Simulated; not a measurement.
# Two self-consistent states of Cr2SiO4

Aim: solve Cr2SiO4 (a distorted cell) from each of its saved states, at one geometry and mesh, and see which is lowest and how they differ.

Program: an electronic-structure code. Level of theory: DFT, PBE, with U_eff = 3.99 eV on Cr d, plane waves, PAW. These are calculated values, not measurements.

### 1 Geometry

Cell: a = 5.537 Å, b = 5.508 Å, c = 6.254 Å, α = 76.42°, β = 103.16°, γ = 61.32°. Nearest neighbours (Å) of the first eight atoms: Cr1: 4 O at 1.96 to 2.15; Cr2: 4 O at 2.05 to 2.17; Cr3: 4 O at 1.94 to 2.19; Cr4: 4 O at 2.00 to 2.11; Si5: 2 O at 1.43 to 1.52; Si6: 4 O at 1.55 to 1.64; O7: 1 Si at 1.52, 2 Cr at 2.00 to 2.17; O8: 1 Si at 1.43, 2 Cr at 2.00 to 2.06.

Coordinates:

```
Cr Si O
1.0
    -2.83053    0.01120    4.75917
     2.80179    0.02153    4.74207
     2.82628    5.57934    0.01052
Cr Si O
4 2 8
Direct
  0.46509 0.50687 0.24203
  0.76508 0.73826 0.25684
  0.52126 0.51842 0.73738
  0.23171 0.24643 0.75269
  0.14726 0.14897 0.25836
  0.87946 0.88297 0.74052
  0.32005 0.15215 0.10125
  0.14867 0.30762 0.40877
  0.26055 0.78009 0.40196
  0.75295 0.25415 0.08797
  0.67325 0.85835 0.88398
  0.86652 0.67704 0.60894
  0.74240 0.22222 0.60127
  0.21474 0.74258 0.89876
```

The states: A, Cr1 up, Cr2 down, Cr3 up, Cr4 down (collinear spin); B, Cr1 up, Cr2 down, Cr3 down, Cr4 up (collinear spin). Each run reads its own saved solution as saved_state.

### 2 Run from state A

Contents of input.yaml:

```yaml
crystal:
  lattice:
    - [-2.830535, 0.011199, 4.759171]
    - [2.801791, 0.021531, 4.742075]
    - [2.826281, 5.579339, 0.010515]
  atoms:
    - { symbol: Cr, position: [0.465093, 0.506872, 0.242027], spin: 3.0 }
    - { symbol: Cr, position: [0.76508, 0.738257, 0.256845], spin: -3.0 }
    - { symbol: Cr, position: [0.521263, 0.518418, 0.737375], spin: 3.0 }
    - { symbol: Cr, position: [0.231709, 0.246427, 0.752694], spin: -3.0 }
    - { symbol: Si, position: [0.14726, 0.148966, 0.258356] }
    - { symbol: Si, position: [0.879461, 0.882975, 0.740518] }
    - { symbol: O, position: [0.320052, 0.152149, 0.101245] }
    - { symbol: O, position: [0.148667, 0.307622, 0.408768] }
    - { symbol: O, position: [0.260553, 0.780086, 0.401955] }
    - { symbol: O, position: [0.752952, 0.254148, 0.087969] }
    - { symbol: O, position: [0.673249, 0.858352, 0.883979] }
    - { symbol: O, position: [0.866524, 0.677038, 0.608942] }
    - { symbol: O, position: [0.742396, 0.222223, 0.60127] }
    - { symbol: O, position: [0.214743, 0.742577, 0.898761] }
kpoints:
  mp_grid: { grid: [4, 4, 3], shift: [0.5, 0.5, 0.5] }
magnetization:
  spin_polarized: true
scf:
  occupations: { method: fermi_dirac }
  lower_state_search: "off"
  max_iter: 200
hamiltonian:
  pseudopotentials: { kind: paw }
  xc: pbe
  hubbard:
    projectors: all-electron-ortho-atomic
    sites: [{ species: Cr, l: d, u_eff: 3.99 }]
basis:
  ecutwfc: 420
  fft_grid_basis: typed
output:
  forces: true
  stress: true
  eigenvalues: true
  bader: true
  populations: true
  elf: true
  write_potential: true
  volumetric_format: npy
  dos:
    e_range: [-12, 8]
    de: 0.05
    projected: { site_lists: { Cr: [Cr], O: [O], Si: [Si] } }
checkpoint:
  read: saved_state
```

The program printed (excerpt; [...] marks lines left out):

```text
Warning: checkpoint.read: basis.xc_grid differs: saved 1, current 2 (points along each axis for each point of the dense box; where the key is left out runs that use forces, runs that use the stress, dielectric runs by a finite field, finite-displacement phonons, runs of [...]
Warning: RAYON_NUM_THREADS=2 ignored (pool sized by the plan → 2); use --threads N
Cr: projections on atomic orbitals take those of the free atom [Ne] 3s2 3p6 3d5 4s1, of charge +0.00 (hamiltonian.pseudopotentials.projection_atoms); the dataset's partial waves leave at most 7.0e-7 of an orbital's norm unspanned inside its sphere
Si: projections on atomic orbitals take those of the free atom [Ne] 3s2 3p2, of charge +0.00 (hamiltonian.pseudopotentials.projection_atoms); the dataset's partial waves leave at most 6.1e-8 of an orbital's norm unspanned inside its sphere
O: projections on atomic orbitals take those of the free atom [He] 2s2 2p4, of charge +0.00 (hamiltonian.pseudopotentials.projection_atoms); the dataset's partial waves leave at most 1.9e-8 of an orbital's norm unspanned inside its sphere
[...]
Pseudopotentials: kind: paw
Pseudopotential: Cr, paw, valence charge 14, recommended cutoff 420 eV (normal), Cr.paw
Pseudopotential: Si, paw, valence charge 4, recommended cutoff 420 eV (normal), Si.paw
Pseudopotential: O, paw, valence charge 6, recommended cutoff 420 eV (normal), O.paw
Functional definition: PBE
[...]
Crystal: 14 atoms, lattice volume = 149.145 Å³
[...]
  atom   7  O     -2.53005527    -1.92989842     2.09483971
  atom   8  O      6.41154896     5.71408330     5.52695036
[...]
--- Stress (GPa, compression-positive) ---
       21.696763       7.131959       6.048873
        7.132008      18.340475       2.245542
        6.048867       2.245520      17.293255
  P = ⅓ Tr σ = 19.1102 GPa (191.102 kbar)
--- Band table (eV; the first three rows and the last of 48) ---
[...]
Occupation matrices written to <dir>
--- Löwdin populations: 14 sites ---
  site symbol       q [e]    m [muB]
     0     Cr     12.9228     3.8165
     1     Cr     12.8729    -3.8096
     2     Cr     12.9114     3.8158
     3     Cr     12.8836    -3.8246
     4     Si      2.4109     0.0041
     5     Si      2.3735     0.0016
     6      O      6.8379     0.0308
     7      O      6.8429     0.0209
     8      O      6.8424    -0.0231
     9      O      6.8456    -0.0492
    10      O      6.8677     0.0384
    11      O      6.8546     0.0253
    12      O      6.8567    -0.0255
    13      O      6.8523    -0.0264
  spilling = 0.007365 (of n_electrons = 112.000000)
--- Bader charges: 14 sites ---
  site symbol  charge [e]  shift [e]    m [muB]
     0     Cr      1.4084     0.0000     3.6105
     1     Cr      1.4233     0.0005    -3.6223
     2     Cr      1.4295     0.0004     3.6250
     3     Cr      1.4474     0.0001    -3.6316
     4     Si      3.2273     0.0106     0.0029
     5     Si      3.2874     0.0112     0.0005
     6      O     -1.5627     0.0029    -0.0178
     7      O     -1.5967     0.0033    -0.0368
     8      O     -1.4868     0.0020     0.0427
     9      O     -1.4278     0.0021     0.0042
    10      O     -1.5192     0.0030    -0.0046
    11      O     -1.5365     0.0028    -0.0263
    12      O     -1.5524     0.0028     0.0293
    13      O     -1.5414     0.0029     0.0244
  estimated error of the sums over rays = 5.5e-4 e
```

Wall time 1.7 min (2 threads of an Arm CPU, shared host); peak memory 0.79 GiB.

### 3 What state A looks like

Counts of states in windows (eV from the Fermi level; tetrahedra), total and projected:

```
 from    to  total    up  down   Cr d   O p
-10.0  -9.0   2.00  1.00  1.00   0.15  1.39
 -9.0  -8.0   3.14  1.35  1.79   0.29  2.15
 -8.0  -7.0   7.58  4.04  3.54   0.79  5.48
 -7.0  -6.0   7.50  3.70  3.80   0.91  5.70
 -6.0  -5.0  10.12  5.23  4.88   1.63  7.86
 -5.0  -4.0   9.93  4.91  5.04   2.25  7.27
 -4.0  -3.0   9.27  3.73  5.54   3.43  5.51
 -3.0  -2.0   9.90  4.47  5.42   5.82  3.61
 -2.0  -1.0   4.57  3.58  1.00   2.33  2.00
 -1.0   0.0   0.00  0.00  0.00   0.00  0.00
  0.0   1.0   0.00  0.00  0.00   0.00  0.00
  1.0   2.0   1.22  0.11  1.12   0.89  0.17
  2.0   3.0   4.21  2.54  1.67   2.65  0.57
  3.0   4.0   7.74  5.39  2.34   6.14  0.42
  4.0   5.0  12.65  4.94  7.69  10.12  0.76
```

On the mesh the valence top lies at -1.24 eV and the conduction bottom at 1.23 eV on this scale.

Gathered by element (positive charge: electrons given up): Löwdin charges also hold the electrons that the projection spills.

```
element  atoms  Bader charge (e)  Bader volume (Å³)  Löwdin charge (e)  Bader moment, size (μB)
     Cr      4    +1.41 to +1.45       10.4 to 10.8     +1.08 to +1.13             3.61 to 3.63
     Si      2    +3.23 to +3.29         2.6 to 3.0     +1.59 to +1.63                     0.00
      O      8    -1.60 to -1.43       12.2 to 13.4     -0.87 to -0.84             0.00 to 0.04
```

The Löwdin projection spills 0.7 % of the electrons and depends on the orbitals chosen; where it disagrees with Bader's partition, neither is an observable.

Occupation eigenvalues of the Hubbard shells:

| atom | shell | spin | eigenvalues |
| --- | --- | --- | --- |
| Cr1 | d | up | 0.25 0.91 0.99 0.99 0.99 |
| Cr1 | d | down | 0.04 0.05 0.05 0.09 0.17 |
| Cr2 | d | up | 0.03 0.04 0.04 0.10 0.15 |
| Cr2 | d | down | 0.22 0.93 0.99 0.99 0.99 |
| Cr3 | d | up | 0.24 0.92 0.99 0.99 0.99 |
| Cr3 | d | down | 0.04 0.05 0.05 0.08 0.17 |
| Cr4 | d | up | 0.03 0.04 0.05 0.09 0.16 |
| Cr4 | d | down | 0.22 0.94 0.99 0.99 0.99 |

The main site moments: Cr1 up, Cr2 down, Cr3 up, Cr4 down.

### 4 Run from state B

input.yaml, as its differences from that of step 2:

```diff
@@ -6,6 +6,6 @@
   atoms:
-    - { symbol: Cr, position: [0.465093, 0.506872, 0.242027], spin: 3.0 }
-    - { symbol: Cr, position: [0.76508, 0.738257, 0.256845], spin: -3.0 }
-    - { symbol: Cr, position: [0.521263, 0.518418, 0.737375], spin: 3.0 }
-    - { symbol: Cr, position: [0.231709, 0.246427, 0.752694], spin: -3.0 }
+    - { symbol: Cr, position: [0.465093, 0.506872, 0.242027] }
+    - { symbol: Cr, position: [0.76508, 0.738257, 0.256845] }
+    - { symbol: Cr, position: [0.521263, 0.518418, 0.737375] }
+    - { symbol: Cr, position: [0.231709, 0.246427, 0.752694] }
     - { symbol: Si, position: [0.14726, 0.148966, 0.258356] }
```

The program printed (excerpt; [...] marks lines left out):

```text
Warning: checkpoint.read: basis.xc_grid differs: saved 1, current 2 (points along each axis for each point of the dense box; where the key is left out runs that use forces, runs that use the stress, dielectric runs by a finite field, finite-displacement phonons, runs of [...]
Warning: RAYON_NUM_THREADS=2 ignored (pool sized by the plan → 2); use --threads N
Cr: projections on atomic orbitals take those of the free atom [Ne] 3s2 3p6 3d5 4s1, of charge +0.00 (hamiltonian.pseudopotentials.projection_atoms); the dataset's partial waves leave at most 7.0e-7 of an orbital's norm unspanned inside its sphere
Si: projections on atomic orbitals take those of the free atom [Ne] 3s2 3p2, of charge +0.00 (hamiltonian.pseudopotentials.projection_atoms); the dataset's partial waves leave at most 6.1e-8 of an orbital's norm unspanned inside its sphere
[...]
     3     Cr     12.8825     3.8154
     4     Si      2.4111    -0.0005
     5     Si      2.3734     0.0010
     6      O      6.8384     0.0197
     7      O      6.8428     0.0105
     8      O      6.8433    -0.0197
     9      O      6.8468    -0.0217
    10      O      6.8676    -0.0070
    11      O      6.8546    -0.0080
    12      O      6.8563     0.0068
    13      O      6.8527     0.0170
  spilling = 0.007378 (of n_electrons = 112.000000)
--- Bader charges: 14 sites ---
  site symbol  charge [e]  shift [e]    m [muB]
     0     Cr      1.4105     0.0000     3.6014
     1     Cr      1.4252     0.0005    -3.6192
     2     Cr      1.4307     0.0004    -3.6210
     3     Cr      1.4495     0.0001     3.6284
     4     Si      3.2273     0.0106    -0.0006
     5     Si      3.2873     0.0112     0.0004
     6      O     -1.5636     0.0029     0.0434
     7      O     -1.5978     0.0033     0.0254
     8      O     -1.4886     0.0020    -0.0348
     9      O     -1.4288     0.0021    -0.0386
    10      O     -1.5196     0.0030    -0.0202
    11      O     -1.5376     0.0028    -0.0212
    12      O     -1.5528     0.0028     0.0165
    13      O     -1.5419     0.0029     0.0402
  estimated error of the sums over rays = 5.7e-4 e
```

Wall time 1.7 min (2 threads of an Arm CPU, shared host); peak memory 0.78 GiB.

### 5 State B: levels and charges

States per cell by energy window, from dos.tsv and pdos.tsv (tetrahedra; eV from the Fermi level):

```csv
from,to,total,up,down,Cr d,O p
-10.0,-9.0,1.99,0.99,1.00,0.15,1.39
-9.0,-8.0,2.79,1.49,1.30,0.25,1.90
-8.0,-7.0,7.49,3.67,3.81,0.80,5.39
-7.0,-6.0,7.75,3.89,3.86,0.92,5.88
-6.0,-5.0,9.92,4.85,5.07,1.69,7.62
-5.0,-4.0,9.87,4.98,4.89,2.16,7.27
-4.0,-3.0,9.28,4.13,5.15,3.21,5.69
-3.0,-2.0,9.69,6.00,3.69,5.79,3.44
-2.0,-1.0,5.23,2.00,3.23,2.65,2.36
-1.0,0.0,0.00,0.00,0.00,0.00,0.00
0.0,1.0,0.00,0.00,0.00,0.00,0.00
1.0,2.0,1.25,0.25,1.00,0.92,0.18
2.0,3.0,4.20,2.38,1.82,2.64,0.55
3.0,4.0,7.62,5.37,2.24,6.02,0.40
4.0,5.0,12.55,4.70,7.86,10.11,0.75
```

On the mesh the valence top lies at -1.38 eV and the conduction bottom at 1.34 eV on this scale.

Gathered by element (positive charge: electrons given up): Löwdin charges also hold the electrons that the projection spills.

```
element  atoms  Bader charge (e)  Bader volume (Å³)  Löwdin charge (e)  Bader moment, size (μB)
     Cr      4    +1.41 to +1.45       10.4 to 10.8     +1.08 to +1.13             3.60 to 3.63
     Si      2    +3.23 to +3.29         2.6 to 3.0     +1.59 to +1.63                     0.00
      O      8    -1.60 to -1.43       12.2 to 13.4     -0.87 to -0.84             0.02 to 0.04
```

The Löwdin projection spills 0.7 % of the electrons and depends on the orbitals chosen; where it disagrees with Bader's partition, neither is an observable.

Occupation eigenvalues of the Hubbard shells:

```
atom  shell  spin               eigenvalues
 Cr1      d    up  0.25 0.91 0.99 0.99 0.99
 Cr1      d  down  0.04 0.05 0.05 0.09 0.17
 Cr2      d    up  0.04 0.04 0.04 0.10 0.15
 Cr2      d  down  0.22 0.93 0.99 0.99 0.99
 Cr3      d    up  0.04 0.05 0.05 0.08 0.17
 Cr3      d  down  0.24 0.92 0.99 0.99 0.99
 Cr4      d    up  0.23 0.94 0.99 0.99 0.99
 Cr4      d  down  0.03 0.04 0.05 0.09 0.16
```

The main site moments: Cr1 up, Cr2 down, Cr3 down, Cr4 up.

### 6 The states side by side

| state | free energy (meV/atom) | largest site moment (μB) | size of the net moment (μB/cell) | gap (eV) | pressure (GPa) | largest force (eV/Å) | SCF cycles |
| --- | --- | --- | --- | --- | --- | --- | --- |
| A | 1.1 | 3.06 | 0.00 | 2.47 | 19.1 | 13.97 | 8 |
| B | 0.0 | 3.06 | 0.00 | 2.72 | 19.0 | 13.98 | 7 |

State B wins by 1.1 meV per atom over A. The atoms are far from rest (forces to 14.0 eV/Å), so order and character hold for this geometry alone. Every run converged, so convergence alone does not show that a state is the lowest.

Limits of this run: atoms or cell far from equilibrium.
